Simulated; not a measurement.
Strain and the gap of CaS (rocksalt)

Rocksalt CaS, relaxed with r2SCAN in a PAW code. Space group Fm-3m (No. 225), cubic; conventional cell a = 5.696 Å, 23.10 Å³ an atom. Ca is surrounded by 6 S at 2.85 Å; S is surrounded by 6 Ca at 2.85 Å.

The axes x, y and z are those of this cell:
```yaml
crystal:
  lattice:
    - [0.00000, 2.84795, 2.84795]
    - [2.84795, 0.00000, 2.84795]
    - [2.84795, 2.84795, 0.00000]
  atoms:
    - { symbol: Ca, position: [0.00000, 0.00000, 0.00000] }
    - { symbol: S, position: [0.50000, 0.50000, 0.50000] }
```

Unstrained: With PBE the valence top lies at Γ and the conduction bottom at X, 2.363 eV higher; the smallest vertical gap, at X, is 3.169 eV. r2SCAN gives an indirect gap of 2.801 eV, from Γ to X; the least direct gap is 3.629 eV at X. The HSE06 gap is indirect, 3.411 eV (Γ to X), below the direct gap of 4.317 eV at X. Meshes: PBE 8×8×8, r2SCAN 8×8×8, HSE06 6×6×6. Strains are changes of length per length, and xy shears are angles. After each strain the atoms were relaxed again with r2SCAN within the symmetry that the strain leaves, so tilts or polar shifts that break it weren't tested; points keep the names that they have in the unstrained zone. Spin-unpolarised throughout; all numbers are computed.

Changes of the least gap in eV (an overlap counts as a negative gap):

| strain | volume change (%) | space group | PBE | r2SCAN | HSE06 | G0W0@PBE (mesh) | energy rise, r2SCAN (meV/atom) |
| --- | --- | --- | --- | --- | --- | --- | --- |
| uniaxial +2.5 % along z | +2.5 | I4/mmm | +0.046 | +0.046 | +0.053 | +0.06 | 5.6 |
| isotropic +1.0 % on every length | +3.0 | Fm-3m | +0.064 | +0.065 | +0.069 | +0.09 | 3.9 |
| uniaxial +5.0 % along [111] | +5.0 | R-3m | +0.002 | 0.000 | +0.004 | +0.03 | 19.2 |
| isotropic +5.0 % on every length | +15.8 | Fm-3m | +0.253 | +0.259 | +0.275 | +0.36 | 85.5 |
| xy shear, engineering strain (angle) +3.0 % | 0.0 | Immm | -0.083 | -0.088 | -0.089 | -0.09 | 2.4 |

Unstrained, G0W0@PBE with 192 empty bands, a screening cutoff of 150 eV and a 4×4×4 mesh gives 4.11 eV on its mesh; the band count follows the volume. The G0W0 figures hold for the stated bands, cutoff and mesh and aren't extrapolated.

Uniaxial +2.5 % along z, other directions held. HSE06: the gap goes from 3.411 to 3.464 eV (+0.053 eV); with r2SCAN the top three valence levels at Γ, degenerate before, become 2+1 from the top over 14 meV. Stress change with r2SCAN, compression positive: xx -0.58, yy -0.58, zz -2.91 GPa.

Isotropic +1.0 % on every length. HSE06: the gap goes from 3.411 to 3.480 eV (+0.069 eV). Stress change with r2SCAN, compression positive: xx -1.72, yy -1.72, zz -1.72 GPa. For HSE06, dE_g/d ln V = 2.3 eV over this step.

Uniaxial +5.0 % along [111], other directions held. HSE06: the gap goes from 3.411 to 3.415 eV (+0.004 eV); with r2SCAN the top three valence levels at Γ, degenerate before, become 2+1 from the top over 269 meV. Stress change with r2SCAN, compression positive: xx -2.74, yy -2.74, zz -2.74, xy -1.24, xz -1.24, yz -1.24 GPa.

Isotropic +5.0 % on every length. HSE06: the gap goes from 3.411 to 3.686 eV (+0.275 eV). Stress change with r2SCAN, compression positive: xx -6.63, yy -6.63, zz -6.63 GPa. For HSE06, dE_g/d ln V = 1.9 eV over this step.

Xy shear, engineering strain (angle) +3.0 %. HSE06: the gap goes from 3.411 to 3.322 eV (-0.089 eV); with r2SCAN the top three valence levels at Γ, degenerate before, become 1+1+1 from the top over 162 meV. Stress change with r2SCAN, compression positive: xx +0.02, yy +0.02, zz -0.03, xy -1.09 GPa.

The meshes of the hybrids are coarse, so their gaps aren't converged to the digits shown.

The splittings at Γ are without spin-orbit coupling, which regroups them where it is of like size or larger.

Timing: 24 timed runs behind this (inputs of 2 atoms) took 0.84 to 50 s of wall time each (median 9.4 s), on 2 threads of Arm Neoverse V1. Of these: PBE single point (6 runs), 0.84 to 2 s each; r2SCAN single point (6 runs), 1.9 to 5.1 s each; HSE06 single point (6 runs), 36 to 50 s each. Launch command: `dft run input.yaml --threads 2 --pin off --max-ram 2211MiB --backend cpu --events-out ev --progress --plain --runs-dir out`. The times give a sense of scale, and aren't a controlled comparison. The hosts were shared with other jobs. The program was a development build.
